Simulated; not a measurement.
An ordered 8-atom cell of In2AsN on the wurtzite lattice (P3m1) was put through the program (plane waves). The geometry is the r2SCAN minimum.

The cell given to it:
```
CELL_PARAMETERS angstrom
3.91644 0.00000 0.00000
-1.95822 3.39173 0.00000
0.00000 0.00000 12.91492
ATOMIC_POSITIONS crystal
N 0.66667 0.33333 0.97994
As 0.66667 0.33333 0.51650
N 0.33333 0.66667 0.77491
As 0.33333 0.66667 0.22545
In 0.66667 0.33333 0.81336
In 0.66667 0.33333 0.31447
In 0.33333 0.66667 0.60627
In 0.33333 0.66667 0.01910
```

Abridged output:
```
scf.n_extra_bands = 6 over 46 filled bands (N_el = 92.0): the run solves 52 bands
Pseudopotential: N, paw, valence charge 5, recommended cutoff 420 eV (normal)
Pseudopotential: As, paw, valence charge 15, recommended cutoff 420 eV (normal)
Pseudopotential: In, paw, valence charge 13, recommended cutoff 420 eV (normal)
Functional definition: PBE
Crystal: 8 atoms, lattice volume = 171.555 Å³
Basis set: ecut = 420 eV, 3415 PW (Γ)
Symmetry: 6 space group operations
Space group: P3m1 (ITA 156)
k-points: 38 of 288 (time reversal used)
preconditioner: auto → LDOS  [σ=0.020 eV  ℏωp=24.1 eV  β→1.0]
SCF 1 converged in 8 iterations: F = -32870.393697 eV  dr2 = 1.30e-8
SCF converged after 8 iterations
Free energy (F): -32870.393697 eV
Internal energy: -32870.391509 eV  (E = F + TS)
E sigma→0 (E₀):  -32870.392603 eV
Entropy (-TS):   -0.002188 eV (-0.273 meV/atom)
Fermi energy:    9.084275 eV
--- Forces (eV/Å), atoms counted from 1 ---
  atom   1  N       0.00000      0.00000      0.14540
  atom   2  As      0.00000      0.00000    -0.15515
  atom   3  N       0.00000      0.00000      0.05150
  atom   4  As      0.00000      0.00000    -0.10163
  atom   5  In      0.00000      0.00000    -0.13365
  atom   6  In      0.00000      0.00000      0.12797
  atom   7  In      0.00000      0.00000      0.12124
  atom   8  In      0.00000      0.00000    -0.05570
--- Stress (GPa, compression-positive) ---
        2.525318       0.000000       0.000000
        0.000000       2.525318       0.000000
        0.000000       0.000000       3.124667
  P = ⅓ Tr σ = 2.7251 GPa (27.251 kbar)
--- Band table (eV; the first three rows and the last of 38) ---
  k-point 0: bands = […, 7.3885, 7.3885, 7.9013, 9.0140, 9.0140, 9.2894, 9.4662, 9.4662, 11.1795, 11.7643, …]
  k-point 1: bands = […, 7.3853, 7.3853, 8.8528, 9.0192, 9.0192, 9.1782, 9.4633, 9.4633, 10.7099, 11.7594, …]
  k-point 2: bands = […, 7.3337, 7.8532, 7.9667, 8.4057, 8.8684, 8.9567, 9.3471, 9.5991, 11.4845, 12.2164, …]
  k-point 37: bands = […, 5.9177, 6.1506, 6.2450, 6.3626, 6.7351, 6.8371, 11.3476, 11.4350, 11.5145, 12.6177, …]
```

Question: What input produced it? Give the YAML, leaving the band path aside.

Answer:
```yaml
crystal:
  # lattice and atoms as above
kpoints:
  mp_grid: { grid: [12, 12, 2] }
hamiltonian:
  xc: pbe
scf:
  occupations: { method: fermi_dirac, width: 0.02 }
  n_extra_bands: 6
output:
  forces: true
  stress: true
  eigenvalues: true
```
A single point prints forces and stress when the output block asks for them. This is the file that was run, less any keys that only write grids; thresholds and some counts can't be read off the log exactly.

PBE gives no gap: the lowest nominally empty band dips 0.24 eV below the top of the last filled one (its bottom at Γ–M (0.33 of the way from Γ), the top at Γ), so the cell is a metal or semimetal at this level.

Run as `dft run input.yaml --threads 4 --pin off --max-ram 6451MiB --backend cpu --events-out ev --progress --plain --runs-dir out`. Wall time 24 s on 4 threads of Arm Neoverse V1, with other jobs on the host; peak host memory 0.79 GiB.

Values at 0 K without nuclear motion; spin polarisation is off, and the phase may be a hypothetical one.

Spin-orbit coupling is left out, which matters wherever the heavy atoms make up the band edges.
